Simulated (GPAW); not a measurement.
Runs of GPAW 26.7.0 on AgAu. The structure is tetragonal, space group P4/mmm (No. 123). Conventional cell: a = 3.057 Å, b = 3.057 Å, c = 4.295 Å, α = 90.00°, β = 90.00°, γ = 90.00°. Ag (site symmetry 4/mmm) is surrounded by 8 Au at 3.05 Å and 4 Ag at 3.06 Å. Around Au (site symmetry 4/mmm) lie 8 Ag at 3.05 Å and 4 Au at 3.06 Å. The cell was built by a generator and needn't be a form met in nature.

```tsv
level	potentials or basis	k mesh	cutoff (eV)	maxiter	convergence	data set	gap on the mesh (eV)	pressure (GPa)
PBE	GPAW PAW data sets (gpaw-data 1.2.1), pw	7 × 7 × 5	450	120	default	-	none	-9.7
LDA	the program's PAW data sets (release 1.2.1) made for this functional, other valence, pw	9 × 9 × 6	600	150	-	Ag 11	none	(a)
LDA	JTH PAW 2.0, LDA, pw	9 × 9 × 6	600	150	-	Ag jth, Au jth	none	-19.2
LDA	PAW data sets generated in the run's folder for this functional, pw	9 × 9 × 6	600	150	-	-	none	-18.4
LDA	the program's PAW data sets (release 1.2.1) made for this functional, pw	9 × 9 × 6	600	150	-	-	none	-18.4
```

Alike in all rows: task single point; no spin polarisation; cell as given; smearing fermi-dirac 0.05 eV.

Task: Fill in the values left out.

Result: (a) -17.9.

Caveats: with these Cu and Au data sets, volumes or pressures lay over 1.5 % or 2 GPa off other programs in two to four cells of ten (some runs); the cutoff is short for stress and forces, so pressures can be off by a GPa or more (some runs); the program truncates these outside data sets (some runs).

A k mesh can miss the band edges, and the runs leave out spin-orbit coupling on Ag, Au.

A gap of «none» marks a metal or a gap under the smearing width.

Not every run made on this cell is shown here.

Wall times with 2 atoms in the input: PBE single point, 12 s on one thread of Arm Neoverse V1; LDA single point (4 runs), 24 to 31 s each on one thread of Intel Xeon Platinum 8488C (Sapphire Rapids). This isn't a like-for-like benchmark. The hosts were shared, so the times are rough.
